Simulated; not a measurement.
**Two states of YbMn₂Bi₂**

```
Yb Mn Bi
1.0
     4.63070    0.02647   -0.00536
    -2.29243    3.88632    0.14480
    -0.00881    0.26998    7.41696
Yb Mn Bi
1 2 2
Direct
  0.00286 0.96578 0.99694
  0.32885 0.65098 0.62298
  0.65271 0.33524 0.36589
  0.32791 0.64808 0.26061
  0.63193 0.29318 0.73958
```

The numbers come from plane-wave PAW DFT: PBE, with U_eff = 4.55 eV on Mn d (atomic projectors), 420 eV, 5×5×3 (shifted by 0.5, 0, 0 steps) k points, fermi-dirac occupations (width 0.1 eV). Nothing was relaxed.

State A: Mn2 up, Mn3 up (collinear spin). State B: Mn2 down, Mn3 up (collinear spin).

**Question.** Compare the two self-consistent states.

**Answer.** State B is lower by 53.2 meV an atom at zero smearing; in free energy at this smearing B lies -51.1 meV an atom from A.

| state | free energy (meV/atom) | largest moment in a small sphere (μB) | net moment (μB/cell) | gap on mesh (eV) | pressure (GPa) | largest force (eV/Å) |
| --- | --- | --- | --- | --- | --- | --- |
| A | 51.1 | 4.44 | 9.71 | metal | 8.9 | 2.29 |
| B | 0.0 | 4.38 | 0.00 | 0.20 | 7.9 | 2.04 |

Origin: a cell with some sites substituted, so it need not be a known compound. Caveats: the k mesh is coarse if the cell is a metal; atoms or cell far from equilibrium; the gap is not wide against the smearing.

Time and hardware: of two timed runs behind this (inputs of 5 atoms), the shorter took 88 s of wall time and the longer 2.1 min, on one thread (processor not recorded). The program was a development build.
